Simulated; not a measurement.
## In3O: start and end of a relaxation

This trial cell of In3O was written down by chemical analogy (P4/nmm, No. 129). Its size is a guess.

start.cif

```cif
data_structure
_symmetry_space_group_name_H-M 'P 1'
_symmetry_Int_Tables_number 1
_cell_length_a 3.7500
_cell_length_b 3.7500
_cell_length_c 11.6000
_cell_angle_alpha 90.000
_cell_angle_beta 90.000
_cell_angle_gamma 90.000
_cell_volume 163.13
loop_
_atom_site_label
_atom_site_type_symbol
_atom_site_fract_x
_atom_site_fract_y
_atom_site_fract_z
_atom_site_occupancy
In1 In 0.50000 0.00000 0.89500 1
In2 In 0.00000 0.50000 0.10500 1
In3 In 0.00000 0.50000 0.42100 1
In4 In 0.50000 0.00000 0.26300 1
In5 In 0.50000 0.00000 0.57900 1
In6 In 0.00000 0.50000 0.73700 1
O1 O 0.50000 0.50000 0.00000 1
O2 O 0.00000 0.00000 0.00000 1
```

Method: DFT PBE, scalar-relativistic, plane waves, PAW. Cutoff 420 eV, Gaussian smearing, Γ-centred meshes. Cell and atoms relax first on a coarse mesh, the cell is then made exact in the group found at 0.06 to 0.08 Å, and last on a converged mesh; the steps can't lower the symmetry of their start. No spin polarisation.

end.cif

```cif
data_structure
_symmetry_space_group_name_H-M 'P 1'
_symmetry_Int_Tables_number 1
_cell_length_a 3.9298
_cell_length_b 3.9298
_cell_length_c 11.5915
_cell_angle_alpha 90.000
_cell_angle_beta 90.000
_cell_angle_gamma 90.000
_cell_volume 179.01
loop_
_atom_site_label
_atom_site_type_symbol
_atom_site_fract_x
_atom_site_fract_y
_atom_site_fract_z
_atom_site_occupancy
In1 In 0.50000 0.00000 0.90905 1
In2 In 0.00000 0.50000 0.09095 1
In3 In 0.00000 0.50000 0.42018 1
In4 In 0.50000 0.00000 0.26888 1
In5 In 0.50000 0.00000 0.57982 1
In6 In 0.00000 0.50000 0.73112 1
O1 O 0.50000 0.50000 0.00000 1
O2 O 0.00000 0.00000 0.00000 1
```

The symmetry stays P4/nmm (No. 129). The volume per atom grows by 9.7 %, from 20.4 to 22.4 Å³. The shortest distance goes from 2.24 Å (In–O) to 2.23 Å (In–O).

```json
{"Volume per atom": "22.38 Å³", "Density": "6.69 g/cm³", "Energy over the elements": "−0.51 eV/atom", "Gap on the 8×8×4 mesh of the 8-atom cell": "0 eV (a metal)"}
```

Energies over the elements count from the elements' standard structures at the same level (O₂ as a molecule), with no fitted energy shifts.

The last run used Gaussian smearing of 0.10 eV. A structure relaxed within its symmetry needn't be a true minimum. Another cell of the same search, in Cm, lies 44 meV/atom lower, so this cell isn't the stable form at this level.

Wall time of the runs, where recorded: PBE single point (2 runs, 8 atoms), 13 s each; PBE cell relaxation (3 runs, 4 to 8 atoms), 33 s to 5.2 min each. They ran on one thread of Intel Xeon 6975P-C (Granite Rapids). Launch command: `dft run input.yaml --threads 1 --pin off --max-ram 2560MiB --backend cpu --events-out ev --progress --plain --runs-dir out`. The times give a sense of scale, and aren't a controlled comparison. The hosts were shared with other jobs. The program was a development build.
